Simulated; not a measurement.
TeP: convergence with smearing width

Input of the first run (smearing width 0.3 eV); the others differ in this setting and in those tied to it:

File input.yaml:

```yaml
crystal:
  lattice:
    - [-2.249218, 2.249218, 3.00083571]
    - [2.249218, -2.249218, 3.00083571]
    - [2.249218, 2.249218, -3.00083571]
  atoms:
    - { symbol: Te, position: [-0.009827, 0.005476, -0.001084] }
    - { symbol: P, position: [0.255781, 0.740464, 0.503918] }
hamiltonian:
  xc: lda
  pseudopotentials: { kind: paw }
kpoints:
  mp_grid: { grid: [5, 5, 6] }
scf:
  occupations: { method: cold, width: 0.3 }
output:
  forces: true
  stress: true
  eigenvalues: true
```

Potentials or basis: built-in PAW.

Command:

```bash
$ dft run input.yaml --threads 2 --pin off --max-ram 5632MiB --backend cpu --events-out ev --progress --plain --runs-dir out
```

The cell isn't the ideal one: atoms moved at random, drawn with an rms of 0.05 Å.

The cell was built by a generator and needn't be a form met in nature.

Hardware: 2 threads of Arm Neoverse V2, with other jobs on the host.

Question: The values tried are 0.3 eV, 0.2 eV, 0.15 eV, 0.1 eV, 0.05 eV, 0.025 eV, 0.01 eV, 0.005 eV, loosest first. From which on does the largest force stay within 0.005 eV/Å of the tightest run that finished?

Answer: From 0.025 eV on.

```
smearing width  energy less the tightest run, at zero smearing (meV/atom)  largest force (eV/Å)  SCF cycles  CPU time (s)  peak memory (GiB)
        0.3 eV                                                       3.37                 0.087           6           5.5               0.36
        0.2 eV                                                       1.44                 0.092           6           5.2               0.36
       0.15 eV                                                       0.62                 0.091           7           5.6               0.36
        0.1 eV                                                       0.14                 0.087           7           5.7               0.36
       0.05 eV                                                      -0.07                 0.092           6           5.3               0.35
      0.025 eV                                                      -0.04                 0.079           7           5.5               0.36
       0.01 eV                                                      -0.01                 0.077           7             6               0.36
      0.005 eV                                                       0.00                 0.077           8           6.2               0.36
```

Against the tightest run, the energy stays within 1 meV/atom from 0.15 eV on. Narrower smearing needs a denser k mesh, so at a fixed mesh the narrowest width isn't the most accurate. The tightest run that finished is the yardstick and may itself not be fully converged.

Caveat, for the tightest run too: the PAW data sets come from PBE, with cores solved anew for the run's functional, which leaves a small shift of forces and pressure. The run has no spin-orbit coupling, so splittings on Te are missing.
